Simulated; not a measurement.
Method: DFT PBE, scalar-relativistic, plane waves, PAW. Settings: cutoff 420 eV, Γ-centred meshes spaced at most about 0.3 Å⁻¹, and about 0.25 Å⁻¹ or finer for metals (2π included), Gaussian smearing. No spin polarisation.

These are static total energies at zero pressure.

Two relaxed structures of Be3C:

1.

```
Be C
1.0
     0.00000    1.99050    4.87749
     1.74351    0.00000    4.87749
     1.74351    1.99050    0.00000
Be C
3 1
Direct
  0.17855 0.17855 0.82145
  0.82145 0.82145 0.17855
  0.50000 0.50000 0.50000
  0.00000 0.00000 0.00000
```

2.

```
Be C
1.0
     3.34010    0.00000    0.00000
     0.00000    3.34010    0.00000
     0.00000    0.00000    6.99485
Be C
6 2
Direct
  0.50000 0.00000 0.17475
  0.50000 0.00000 0.82525
  0.00000 0.50000 0.32525
  0.00000 0.50000 0.67475
  0.00000 0.00000 0.00000
  0.00000 0.00000 0.50000
  0.00000 0.00000 0.75000
  0.00000 0.00000 0.25000
```

Problem. Which form is favoured at zero pressure, and by what margin per atom?

Solution. Cell 2 is lower, by 207 meV/atom. Cell 1 has space group Fmmm (No. 69), 8.5 Å³/atom and no gap on its mesh; cell 2 has space group P4_2/mmc (No. 131), 9.8 Å³/atom and no gap. Counting Be atoms around C (those within 1.25 times the shortest such distance or 1.15 times the sum of covalent radii, 1.27 where that leaves under three; a plus sign parts nearer from farther groups), cell 1 has C 4+2 and cell 2 has C 6. The lower one is the more open, so pressure narrows the difference. Even the lower one lies +0.23 eV/atom against the reference forms of the elements (uncorrected), so neither is stable at this level. In cell 1, around Be on a site of symmetry mm2 lie 1 C at 1.74 Å, 2 Be at 2.23 Å and 4 Be at 2.43–2.46 Å; Be on a site of symmetry mmm is surrounded by 2 C at 1.74 Å, 2 C at 1.99 Å, 4 Be at 2.46 Å and 8 Be at 2.64–2.65 Å; around C lie 4 Be at 1.74 Å and 2 Be at 1.99 Å. In cell 2, Be on a site of symmetry 2mm has 2 C at 1.75 Å and 2 Be at 2.07 Å; around Be on a site of symmetry mmm lie 2 C at 1.75 Å and 4 Be at 2.07 Å; C is surrounded by 6 Be at 1.75 Å. Origin: cell 1, invented; cell 2, invented, then shaken at random and relaxed again.

Cells relaxed within their symmetry can be saddle points.
